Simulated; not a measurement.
## ZrSe2 in the CdI2-type structure

Computed with an electronic-structure code (plane waves, PAW, 420 eV cutoff): PBE, scalar-relativistic, no spin polarisation, Γ-centred 10×10×6 mesh, 0.05 eV Gaussian smearing; PAW files: the program's generated set soft_2.

```
Zr Se
1.0
     3.79887    0.00000    0.00000
    -1.89944    3.28992    0.00000
     0.00000    0.00000    6.82145
Zr Se
1 2
Direct
  0.00000 0.00000 0.00000
  0.33333 0.66667 0.23203
  0.66667 0.33333 0.76797
```

The compound is reported in the structure type of the start.

Cell and atoms are those of this level's equilibrium.

The cell has space group P-3m1 (read at 0.01 Å). In it the stress is 0.00, 0.00, 0.04, 0.00, 0.00, 0.00 GPa and the largest force component 0.000 eV/Å. Each change below starts from this cell, without further relaxation. Stress is in GPa, positive in compression, in the order xx, yy, zz, yz, xz, xy; energies are counted from the cell above.

Problem. One atom was moved along a Cartesian axis, and these forces appeared. Which atom, and about how far?
```
atom  Fx (eV/Å)      Fy      Fz
 Zr1     -0.660   0.000   0.000
 Se2      0.330  -0.152   0.211
 Se3      0.330   0.152  -0.211
```

Solution. Atom 1 (Zr) is moved by 0.20 Å along x; the energy changes by 53.5 meV per cell.

Problem. What happens when atom 1 (Zr) is moved by 0.02 Å along y?

Solution. The energy changes by 0.4 meV per cell, and the force on it along the shift is -0.0392 eV/Å (−F/u = 1.96 eV/Å²). Stress: 0.01, 0.01, 0.05, 0.01, 0.00, 0.00.
```
atom  Fx (eV/Å)      Fy      Fz
 Zr1      0.000  -0.039   0.000
 Se2      0.000   0.021   0.002
 Se3      0.000   0.018  -0.002
```

Problem. What stress follows from an engineering strain of 3 % in yz, atoms carried along?

Solution. 0.57, -0.42, 0.13, -1.56, 0.00, 0.00 GPa; the energy changes by 12.6 meV per cell. The gap on the mesh goes from 0.41 eV to 0.36 eV.
```tsv
atom	Fx (eV/Å)	Fy	Fz
Zr1	0.000	0.000	0.000
Se2	0.000	-0.256	0.019
Se3	0.000	0.256	-0.019
```
The change of the stress over the strain gives a clamped-atom stiffness of about 52 GPa for this component.
In a harmonic crystal the energy would rise by V(½Cε² − σ₀ε), with σ₀ the stress of the unstrained cell, = 12.4 meV, which matches.

Problem. What stress follows from an engineering strain of -2 % in xx, atoms carried along?

Solution. 2.71, 0.84, 1.10, -0.40, 0.00, 0.00 GPa; the energy changes by 14.1 meV per cell. The gap on the mesh goes from 0.41 eV to 0.24 eV.
```tsv
atom	Fx (eV/Å)	Fy	Fz
Zr1	0.000	0.000	0.000
Se2	0.000	-0.065	0.176
Se3	0.000	0.065	-0.176
```
The change of the stress over the strain gives a clamped-atom stiffness of about 135 GPa for this component, a secant value that lies under the elastic constant in tension and over it in compression, by several per cent for each per cent of strain.
In a harmonic crystal the energy would rise by V(½Cε² − σ₀ε), with σ₀ the stress of the unstrained cell, = 14.5 meV, which matches.

Problem. All atoms and the cell are disturbed at random:
```xyz
3
Lattice="3.7349 -0.0557 -0.0539 -1.9157 3.3522 0.0404 -0.0968 0.0279 6.8038" Properties=species:S:1:pos:R:3 pbc="T T T"
Zr    0.1126    0.0625   -0.1761
Se   -0.1416    2.1581    1.6235
Se    1.7514    1.1038    5.3429
```
Give the energy change, the stress and the forces.

Solution. 635.2 meV per cell; stress 8.75, 3.33, 3.81, -2.07, -1.89, 3.49 GPa. The gap on the mesh goes from 0.41 eV to 0.35 eV.
| atom | Fx (eV/Å) | Fy | Fz |
| --- | --- | --- | --- |
| Zr1 | -1.212 | -0.894 | 3.820 |
| Se2 | 0.194 | 0.024 | -0.912 |
| Se3 | 1.017 | 0.871 | -2.908 |

Problem. All atoms and the cell are disturbed at random:
```xyz
3
Lattice="3.7635 -0.0377 0.0142 -1.9144 3.3016 -0.0067 0.0255 0.0008 6.8795" Properties=species:S:1:pos:R:3 pbc="T T T"
Zr   -0.0078   -0.0205    0.0085
Se    0.0075    2.2481    1.5741
Se    1.8750    1.0371    5.3044
```
Give the energy change, the stress and the forces.

Solution. 40.0 meV per cell; stress 2.29, 0.37, 1.21, -1.86, -1.70, 1.34 GPa. The gap on the mesh goes from 0.41 eV to 0.29 eV.
| atom | Fx (eV/Å) | Fy | Fz |
| --- | --- | --- | --- |
| Zr1 | 0.083 | 0.073 | -0.235 |
| Se2 | -0.327 | -0.351 | 0.323 |
| Se3 | 0.245 | 0.278 | -0.088 |

The structure is built of weakly bound layers, and this functional has no dispersion term, so their spacing and all that hangs on it (volume, the soft elastic constants, low modes, dielectric constants) are poorly given.

Time and hardware: 7 timed runs behind this (PBE single point; inputs of 3 atoms) took 9.7 to 37 s of wall time each (median 26 s), on 2 threads of Arm Neoverse V1. Launch command: `dft run input.yaml --threads 2 --pin off --max-ram 2662MiB --backend cpu --events-out ev --progress --plain --runs-dir out`. The hosts were shared, and the program was a development build.
